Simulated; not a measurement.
**Equation of state of silicon, simple cubic**

Level of theory: DFT, r2SCAN, plane waves (500 eV) with PAW, scalar-relativistic. The PAW files were generated under PBE, with cores re-solved for the functional.

The cell is scaled uniformly from the relaxed one, with fractional coordinates and shape fixed. Energies are extrapolated to zero smearing, pressures are those at the given smearing. Magnetic state: spin not included.

```tsv
V (Å³/atom)	E − E₀ (meV/atom)	P (GPa)
14.127	104.3	18.56
14.769	44.7	11.28
15.411	11.6	5.36
16.054	0.1	0.55
16.696	6.1	-3.34
17.338	26.3	-6.48
17.980	57.7	-9.00
```

(1) Fit a third-order Birch-Murnaghan equation.

Answers

(1) V₀ = 16.13 Å³/atom, B₀ = 106 GPa, B₀′ = 4.3.

Run times: 7 timed runs behind this (r2SCAN equation of state) took 2.9 to 3.6 s of wall time each (median 3.5 s), on one thread of Intel Xeon Platinum 8259CL (Skylake/Cascade Lake). Shared hosts; development build.
